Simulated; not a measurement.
## Zr₂BeMo₃: from a coarse screen to converged energies

All numbers below come from DFT PBE, scalar-relativistic, plane waves, PAW. The screen uses 420 eV, coarse Γ-centred meshes (up to 0.6 Å⁻¹ on the start cell), Gaussian smearing of 0.2 eV, tolerances of 0.08 eV/Å and 0.8 GPa and 16 steps at most, with the symmetry of each start kept. No spin polarisation. Energies are free energies per atom, good to about 0.1 eV/atom between metallic cells, end volumes are rough, and groups of ends are read at 0.1 Å.

The best distinct ends for Zr₂BeMo₃, in the order of the screen (coordination counts all near atoms (those within 1.25 times the shortest distance at each site; a plus sign parts nearer from farther groups; a slash parts the counts of unlike sites)):

```
cell   form                        sites                 coordination  k mesh  V (Å³/atom)  ΔF (meV/atom)
   1   P4mm  Zr 1b, 1a; Be 1b; Mo 2c, 1a  Zr 5/4+5, Be 8+1, Mo 8+1/10   5×5×2         17.5              0
   2  P-4m2      Zr 2g; Be 1a; Mo 1b, 2g        Zr 13, Be 4, Mo 4/4+9   5×5×2         17.5            119
   3  P-3m1      Zr 2d; Be 1a; Mo 2d, 1b       Zr 6+6, Be 6, Mo 3/6+6   5×5×2         16.9            216
```

Each was then relaxed again at the same cutoff on a converged mesh (about 0.25 Å⁻¹ or finer for metals, 0.3 Å⁻¹ for insulators) with narrower smearing and tight tolerances.

**Question.** What do the converged relaxations give?

**Answer.** The order holds; relative to cell 1, the largest shift is 13 meV/atom, for cell 2.

| cell | k mesh | smearing (eV) | V (Å³/atom) | ΔE (meV/atom) | shift from the screen (meV/atom) | gap on mesh (eV) |
| --- | --- | --- | --- | --- | --- | --- |
| 1 | 8×8×4 | 0.10 | 17.5 | 0 | 0 | 0.00 |
| 2 | 10×10×4 | 0.10 | 17.4 | 106 | -13 | 0.00 |
| 3 | 12×12×4 | 0.10 | 16.9 | 204 | -12 | 0.00 |

Energies count from cell 1; meshes are those of each computed cell. The screen's values are free energies at wide smearing, which favour metallic cells; the refined ones are extrapolated to zero smearing.

Even the lowest cell shown lies +0.13 eV/atom against the elements' standard structures at this level. Trial moments fell under 0.15 μB along the way in P4mm, P-4m2 and P-3m1; another start might hold them. Some structure types and database cells were kept out of the candidates from the start, so a known form may be missing.

Wall times with 6 atoms in the input, where recorded: PBE single point (3 runs), 15 to 46 s each; PBE cell relaxation (6 runs), 33 s to 2.7 min each. They ran on one thread of Arm Neoverse V1. Launch command: `dft run input.yaml --threads 1 --pin off --max-ram 2560MiB --backend cpu --events-out ev --progress --plain --runs-dir out`. The times give a sense of scale, and aren't a controlled comparison. The hosts were shared with other jobs. The program was a development build.
